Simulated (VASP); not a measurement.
# Pd (an interface model) in VASP: a series of runs, part 2 of 2

VASP 6.6.1. Earlier steps stand in the parts before.

**4. Single point, PBE**

This run uses another cell than the first one, of 15.31 Å³/atom, 1.003 times its volume.

Input file INCAR:

```
PREC = Accurate ; ENCUT = 520
EDIFF = 1E-6 ; ISMEAR = 1
SIGMA = 0.1 ; LREAL = False
LASPH = True ; NELM = 100
ALGO = Normal ; ISIF = 2
LWAVE = False ; LCHARG = True
GGA = PE ; LVHAR = True
KPAR = 8
```

Input file KPOINTS:

```
Automatic mesh
0
Gamma
  28 28 5
```

Input file POSCAR:

```
Pd                                      
1.0
    2.7849541900      0.0000000000      0.0000000000
   -1.3924771500      2.4118411400      0.0000000000
    0.0000000000      0.0000000000     25.0804102723
  Pd            
    11
Direct
     0.0000000000000000    0.0000000000000000    0.0004520398767542
     0.3333330000000032    0.6666669999999968    0.0916869839580407
     0.6666669999999968    0.3333330000000032    0.1822872192779979
     0.0000000000000000    0.0000000000000000    0.2730124936961729
     0.3333330000000032    0.6666669999999968    0.3637347366433137
     0.6666669999999968    0.3333330000000032    0.4545454399999969
     0.0000000000000000    0.0000000000000000    0.5453561333566862
     0.3333330000000032    0.6666669999999968    0.6360783763038272
     0.6666669999999968    0.3333330000000032    0.7268036507220019
     0.0000000000000000    0.0000000000000000    0.8174038860419591
     0.3333330000000032    0.6666669999999968    0.9086388301232459
```

Command:

```console
> cat potpaw_PBE.64/Pd/POTCAR > POTCAR
> mpirun -np 8 vasp_std > vasp.out
```

Run time: 15 min. Hardware: 8 MPI ranks of AMD EPYC 9R45 (Zen 5), shared host; peak memory 2.3 GiB.

Results (log left out):

* Free energy: -57.3144 eV
* Pressure: -0.2 GPa
* Largest force: 0.010 eV/Å
* Band gap on the k mesh: none (metal or under the smearing width)

Forces in eV/Å, atoms in the order of the input:
```
Pd   0.000  0.000 -0.007
Pd   0.000  0.000 -0.004
Pd   0.000  0.000  0.010
Pd   0.000  0.000 -0.007
Pd   0.000  0.000  0.009
Pd   0.000  0.000  0.000
Pd   0.000  0.000 -0.009
Pd   0.000  0.000  0.007
Pd   0.000  0.000 -0.010
Pd   0.000  0.000  0.004
Pd   0.000  0.000  0.007
```

Stress tensor (GPa, compression positive):
```
-0.21  0.00  0.00
 0.00 -0.21  0.00
 0.00  0.00 -0.09
```

Levels at points of the mesh, in eV from the Fermi level:
```csv
k point,band 52,band 53,band 54,band 55,band 56,band 57
"(0.00, 0.00, 0.00)",-1.01,-0.83,-0.83,-0.83,-0.83,-0.44
"(0.50, 0.00, 0.00)",0.14,0.16,0.19,0.26,1.29,1.86
```

**5. Single point, PBE**

This run uses another cell than the first one, of 15.31 Å³/atom, 1.003 times its volume.

INCAR is that of step 4.

Input file KPOINTS:

```
Automatic mesh
0
Gamma
  6 6 1
```

POSCAR is that of step 4.

Potentials or basis: VASP PAW PBE potentials, release 64 (Pd).

Command:

```console
> cat potpaw_PBE.64/Pd/POTCAR > POTCAR
> mpirun -np 8 vasp_std > vasp.out
```

OUTCAR:

```text
PREC = Accurate
   ENCUT = 520
   EDIFF = 1E-6
   ISMEAR = 1
   LREAL = False
   LASPH = True
   NELM = 100
   ISIF = 2
   GGA = PE

 ion  position               nearest neighbor table
   1  0.000  0.000  0.000-   2 2.80   2 2.80   2 2.80  11 2.81  11 2.81  11 2.81
   2  0.333  0.667  0.092-   3 2.78   3 2.78   3 2.78   1 2.80   1 2.80   1 2.80
   3  0.667  0.333  0.182-   2 2.78   2 2.78   2 2.78   4 2.79   4 2.79   4 2.79
   4  0.000  0.000  0.273-   5 2.79   5 2.79   5 2.79   3 2.79   3 2.79   3 2.79
   5  0.333  0.667  0.364-   4 2.79   4 2.79   4 2.79   6 2.79   6 2.79   6 2.79
   6  0.667  0.333  0.455-   7 2.79   5 2.79   5 2.79   7 2.79   7 2.79   5 2.79
   7  0.000  0.000  0.545-   8 2.79   8 2.79   8 2.79   6 2.79   6 2.79   6 2.79
   8  0.333  0.667  0.636-   7 2.79   7 2.79   7 2.79   9 2.79   9 2.79   9 2.79
   9  0.667  0.333  0.727-  10 2.78  10 2.78  10 2.78   8 2.79   8 2.79   8 2.79
  10  0.000  0.000  0.817-   9 2.78   9 2.78   9 2.78  11 2.80  11 2.80  11 2.80
  11  0.333  0.667  0.909-  10 2.80  10 2.80  10 2.80   1 2.81   1 2.81   1 2.81

  LATTYP: Found a hexagonal cell.
 ALAT       =     2.7849541900
 C/A-ratio  =     9.0056814444

[... 198 lines left out ...]
      6       4.0798      2.00000
[... 472 lines left out ...]
     65      15.5792      0.00000
     66      15.5792      0.00000

------------------------ aborting loop because EDIFF is reached ----------------------------------------

  FORCE on cell =-STRESS in cart. coord.  units (eV):
  Direction    XX          YY          ZZ          XY          YZ          ZX
  --------------------------------------------------------------------------------------
  -------------------------------------------------------------------------------------
  Total       -1.0628359     -1.0628360     -0.4082091      0.0000000      0.0000000     -0.0000000
  in kB      -10.1082372    -10.1082377     -3.8823247      0.0000002      0.0000000     -0.0000000
  external PRESSURE =      -8.0329332 kB  Pullay stress =       0.0000000 kB

 VOLUME and BASIS-vectors are now :
 -----------------------------------------------------------------------------
  energy-cutoff  :      520.00
  volume of cell :      168.46
      direct lattice vectors                 reciprocal lattice vectors
     2.784954190  0.000000000  0.000000000     0.359072334  0.207310511  0.000000000
    -1.392477150  2.411841140  0.000000000     0.000000000  0.414621006  0.000000000
     0.000000000  0.000000000 25.080410272     0.000000000  0.000000000  0.039871756

 POSITION                                       TOTAL-FORCE (eV/Angst)
 -----------------------------------------------------------------------------------
      0.00000      0.00000      0.01134        -0.000000     -0.000000     -0.005119
     -0.00000      1.60789      2.29955         0.000000      0.000000     -0.039276
      1.39248      0.80395      4.57184         0.000000      0.000000      0.019648
      0.00000      0.00000      6.84727         0.000000     -0.000000      0.009026
     -0.00000      1.60789      9.12262        -0.000000      0.000000      0.011736
      1.39248      0.80395     11.40019         0.000000      0.000000     -0.000000
      0.00000      0.00000     13.67776         0.000000     -0.000000     -0.011736
     -0.00000      1.60789     15.95311        -0.000000      0.000000     -0.009026
      1.39248      0.80395     18.22853         0.000000     -0.000000     -0.019648
      0.00000      0.00000     20.50082        -0.000000      0.000000      0.039276
     -0.00000      1.60789     22.78903         0.000000      0.000000      0.005119
 -----------------------------------------------------------------------------------
    total drift:                                0.000298     -0.000172      0.000191

  FREE ENERGIE OF THE ION-ELECTRON SYSTEM (eV)
  ---------------------------------------------------
  free  energy   TOTEN  =       -57.3763404518 eV

  energy  without entropy=      -57.3657929307  energy(sigma->0) =      -57.37282461
```

OSZICAR:

```text
N       E                     dE             d eps       ncg     rms          rms(c)
DAV:   1     0.782760950549E+03    0.78276E+03   -0.55639E+04   924   0.164E+03
DAV:   2    -0.317881676696E+02   -0.81455E+03   -0.77422E+03   986   0.377E+02
DAV:   3    -0.600637465818E+02   -0.28276E+02   -0.26536E+02   988   0.710E+01
[... 20 lines left out ...]
DAV:  24    -0.573764376694E+02   -0.18660E-04   -0.25298E-04   972   0.700E-02    0.122E-01
DAV:  25    -0.573763782588E+02    0.59411E-04   -0.10665E-03  1014   0.140E-01    0.856E-02
DAV:  26    -0.573763405067E+02    0.37752E-04   -0.32051E-04   996   0.684E-02    0.229E-02
DAV:  27    -0.573763400378E+02    0.46888E-06   -0.13007E-05   620   0.136E-02    0.225E-02
DAV:  28    -0.573763404518E+02   -0.41395E-06   -0.79997E-06   544   0.106E-02
   1 F= -.57376340E+02 E0= -.57372825E+02  d E =-.105475E-01
```

stdout:

```text
POSCAR found type information on POSCAR Pd
 POSCAR found :  1 types and      11 ions
 scaLAPACK will be used
 -----------------------------------------------------------------------------
|                                                                             |
|           W    W    AA    RRRRR   N    N  II  N    N   GGGG   !!!           |
|           W    W   A  A   R    R  NN   N  II  NN   N  G    G  !!!           |
|           W    W  A    A  R    R  N N  N  II  N N  N  G       !!!           |
|           W WW W  AAAAAA  RRRRR   N  N N  II  N  N N  G  GGG   !            |
|           WW  WW  A    A  R   R   N   NN  II  N   NN  G    G                |
|           W    W  A    A  R    R  N    N  II  N    N   GGGG   !!!           |
|                                                                             |
|     For optimal performance we recommend to set                             |
|     This setting can greatly improve the performance of VASP for DFT.       |
|     The default, NCORE=1 might be grossly inefficient on modern             |
|     multi-core architectures or massively parallel machines. Do your        |
|     Unfortunately you need to use the default for GW and RPA                |
|     calculations (for HF NCORE is supported but not extensively tested      |
|     yet).                                                                   |
|                                                                             |
 -----------------------------------------------------------------------------

 LDA part: xc-table for (Slater+PW92), standard interpolation
 POSCAR, INCAR and KPOINTS ok, starting setup
 FFT: planning ... GRIDC
 FFT: planning ... GRID_SOFT
 FFT: planning ... GRID
 WAVECAR not read
 entering main loop
```

Run time: 34 s. Hardware: 8 MPI ranks of AMD EPYC 9R45 (Zen 5), shared host; peak memory 0.32 GiB.

What came out:

- Free energy: -57.3763 eV
- Pressure: -0.8 GPa
- Largest force: 0.039 eV/Å
- Band gap on the k mesh: none (metal or under the smearing width)

Forces on the atoms (eV/Å):
```
Pd   0.000  0.000 -0.005
Pd   0.000  0.000 -0.039
Pd   0.000  0.000  0.020
Pd   0.000  0.000  0.009
Pd   0.000  0.000  0.012
Pd   0.000  0.000  0.000
Pd   0.000  0.000 -0.012
Pd   0.000  0.000 -0.009
Pd   0.000  0.000 -0.020
Pd   0.000  0.000  0.039
Pd   0.000  0.000  0.005
```

Levels at points of the mesh, in eV from the Fermi level:
| k point | band 55 | band 56 | band 57 | band 58 | band 59 | band 60 |
| --- | --- | --- | --- | --- | --- | --- |
| (0.00, 0.00, 0.00) | -0.83 | -0.83 | -0.45 | -0.45 | -0.37 | -0.37 |
| (0.50, 0.00, 0.00) | 0.26 | 1.33 | 1.88 | 2.39 | 2.66 | 3.32 |

Caveat: the k mesh is coarse (spacing up to 0.43 Å⁻¹), so the values aren't converged.

**6. Overview**

```csv
task,cell,k mesh,mesh quality,gap on the mesh (eV),pressure (GPa),largest force (eV/Å)
relaxation of cell and atoms,relaxed,19 × 19 × 4,not flagged,none,-0.1,0.01
single point,"P-3m1, 15.31 Å³/atom",19 × 19 × 4,not flagged,none,-0.1,0.01
single point,"P-3m1, 15.31 Å³/atom",28 × 28 × 5,not flagged,none,-0.2,0.01
single point,"P-3m1, 15.31 Å³/atom",6 × 6 × 1,coarse,none,-0.8,0.04
```

Alike in all rows: level PBE; potentials or basis VASP PAW PBE potentials, release 64 (Pd); no spin polarisation; cutoff (eV) 520; smearing methfessel-paxton 0.1 eV.

Caveats: some runs use coarse meshes.

Absolute energies hang on the potentials; compare differences alone.
